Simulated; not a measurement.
A relaxation of cell and atoms of GeSe2 as a 1T monolayer with a PAW code, at the level PBEsol. It starts from the PBE minimum.

```yaml
crystal:
  lattice:
    - [3.6280158229, 0.0, 0.0]
    - [-1.8140079114, 3.141953868, 0.0]
    - [0.0, 0.0, 29.6069233864]
  atoms:
    - { symbol: Ge, position: [0.0, 0.0, 0.303982953] }
    - { symbol: Se, position: [0.3333333333, 0.6666666667, 0.3551843617] }
    - { symbol: Se, position: [0.6666666667, 0.3333333333, 0.2527815443] }
  periodic: [true, true, false]
kpoints:
  mp_grid: { grid: [12, 12, 1] }
hamiltonian:
  xc: pbesol
scf:
  occupations: { method: fermi_dirac, width: 0.02 }
relax:
  f_tol: 0.005
  cell: {}
```

The trajectory has 6 recorded frames, each with positions in Å and forces in eV/Å. The last, and any step after a large change of cell, is solved on a basis re-selected at its cell; pressure is positive in compression.

Step 1: energy 0.0 meV/atom from step 1, largest force component 0.261 eV/Å
```xyz
3
Lattice="3.6280 0.0000 0.0000 -1.8140 3.1420 0.0000 0.0000 0.0000 29.6069" Properties=species:S:1:pos:R:3:forces:R:3 pbc="T T F"
Ge    0.0000    0.0000    9.0000    0.0000    0.0000    0.0000
Se    0.0000    2.0946   10.5159    0.0000    0.0000   -0.2615
Se    1.8140    1.0473    7.4841    0.0000    0.0000    0.2615
```

Step 2: energy -8.2 meV/atom from step 1, largest force component 0.134 eV/Å
```xyz
3
Lattice="3.5796 0.0000 0.0000 -1.7898 3.1000 0.0000 0.0000 0.0000 29.6069" Properties=species:S:1:pos:R:3:forces:R:3 pbc="T T F"
Ge    0.0000    0.0000    9.0000    0.0000    0.0000    0.0000
Se    0.0000    2.0667   10.4914    0.0000    0.0000    0.1337
Se    1.7898    1.0333    7.5086    0.0000    0.0000   -0.1337
```

**Question.** How does the relaxation go on, and where does it end?

**Answer.**
Step 3: energy -8.5 meV/atom from step 1, largest force component 0.080 eV/Å
```xyz
3
Lattice="3.5481 0.0000 0.0000 -1.7741 3.0728 0.0000 0.0000 0.0000 29.6069" Properties=species:S:1:pos:R:3:forces:R:3 pbc="T T F"
Ge    0.0000    0.0000    9.0000    0.0000    0.0000    0.0000
Se    0.0000    2.0485   10.5220    0.0000    0.0000   -0.0803
Se    1.7741    1.0243    7.4780    0.0000    0.0000    0.0803
```

Step 4: energy -9.1 meV/atom from step 1, largest force component 0.012 eV/Å
```xyz
3
Lattice="3.5635 0.0000 0.0000 -1.7817 3.0861 0.0000 0.0000 0.0000 29.6069" Properties=species:S:1:pos:R:3:forces:R:3 pbc="T T F"
Ge    0.0000    0.0000    9.0000    0.0000    0.0000    0.0000
Se    0.0000    2.0574   10.5095    0.0000    0.0000   -0.0116
Se    1.7817    1.0287    7.4905    0.0000    0.0000    0.0116
```

Step 5: energy -9.1 meV/atom from step 1, largest force component 0.001 eV/Å
```xyz
3
Lattice="3.5645 0.0000 0.0000 -1.7823 3.0870 0.0000 0.0000 0.0000 29.6069" Properties=species:S:1:pos:R:3:forces:R:3 pbc="T T F"
Ge    0.0000    0.0000    9.0000    0.0000    0.0000    0.0000
Se    0.0000    2.0580   10.5079    0.0000    0.0000    0.0012
Se    1.7823    1.0290    7.4921    0.0000    0.0000   -0.0012
```

Step 6: energy -9.0 meV/atom from step 1, largest force component 0.001 eV/Å
```xyz
3
Lattice="3.5645 0.0000 0.0000 -1.7823 3.0870 0.0000 0.0000 0.0000 29.6069" Properties=species:S:1:pos:R:3:forces:R:3 pbc="T T F"
Ge    0.0000    0.0000    9.0000    0.0000    0.0000    0.0000
Se    0.0000    2.0580   10.5079    0.0000    0.0000    0.0013
Se    1.7823    1.0290    7.4921    0.0000    0.0000   -0.0013
```

In 5 steps the area changed by -3.5 %; between the first SCF and the last, each on a basis chosen for its cell, the energy fell by 9.0 meV an atom. At the end: in-plane lattice: a = 3.565 Å, b = 3.565 Å, γ = 120.0°; thickness between the outer nuclei 3.02 Å. Around Ge lie 6 Se at 2.55 Å; around Se lie 3 Ge at 2.55 Å.

Wall time 14 s on 1 × NVIDIA H100 80GB HBM3 with 2 threads of AMD EPYC 7R13 Processor (Zen 3) (shared host), load about 3.5 per core; peak host memory 1.3 GiB.

The cell comes from a prototype generator: it can be a known phase or a hypothetical one. Spin polarisation is off.

Overlapping bands make a metal at that level, for which these meshes are coarse; small forces, stresses and energy differences are uncertain. A small overlap in a semilocal functional can be an artefact that a hybrid or GW lifts.
